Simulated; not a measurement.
## Relaxing Zr2Ga3

Level of theory: DFT PBE, scalar-relativistic, plane waves, PAW. Cutoff 420 eV, Γ-centred k mesh, Gaussian smearing, no spin polarisation in the final step.

The start puts Zr2Ga3 on the tetradymite structure type (R-3m, No. 166), with Zr in place of Bi, Ga in place of Te, at a guessed volume.

```xyz
5
Lattice="1.7762 1.0255 8.2336 -1.7762 1.0255 8.2336 0.0000 -2.0510 8.2336" Properties=species:S:1:pos:R:3 pbc="T T T"
Zr    0.0000    0.0000    9.8803
Zr    0.0000    0.0000   14.8204
Ga    0.0000    0.0000    0.0000
Ga    0.0000    0.0000    5.1748
Ga    0.0000    0.0000   19.5259
```

Cell and atoms relax at zero pressure; the relaxation can't lower the symmetry of the start. After a coarse first stage the cell is made exact in the group found at 0.06 Å.

The zero of energy is the elements' standard structures at the same level; no fitted shifts are applied.

(1) What does it relax into?

(2) What are its volume, energy, density and gap?

Answers

(1) It keeps R-3m (No. 166), but not the shape of the type it started on. Conventional cell: a = 4.183 Å, c = 18.940 Å. Zr is coordinated by 6 Ga at 2.76–2.93 Å and 3 Ga at 3.12 Å; Ga on Wyckoff site a (1 atom of the primitive cell) is coordinated by 6 Zr at 2.76 Å and 2 Ga at 3.00 Å; around Ga on Wyckoff site c (2 atoms of the primitive cell) lie 3 Ga at 2.44 Å, 3 Zr at 2.93 Å, 1 Ga at 3.00 Å and 3 Zr at 3.12 Å.

Space group R-3m:H (No. 166). a = 4.183 Å, b = 4.183 Å, c = 18.940 Å, α = 90.00°, β = 90.00°, γ = 120.00°
| atom | site | symmetry | x | y | z |
| --- | --- | --- | --- | --- | --- |
| Zr | 6c | 3m | 0.6667 | 0.3333 | 0.7376 |
| Ga | 3a | -3m | 0.0000 | 0.0000 | 0.0000 |
| Ga | 6c | 3m | 0.3333 | 0.6667 | 0.8248 |

(2) The volume per atom is 19.14 Å³. The density is 6.80 g/cm³. The energy over the elements is -0.45 eV/atom and the gap on the 12×12×12 mesh is 0 eV (a metal).

The final run used a 12×12×12 mesh on its 5-atom cell and 0.10 eV smearing. For metals, differences of a few meV/atom aren't resolved. A structure relaxed within its symmetry needn't be a true minimum. The steps took about 3 core-minutes in all.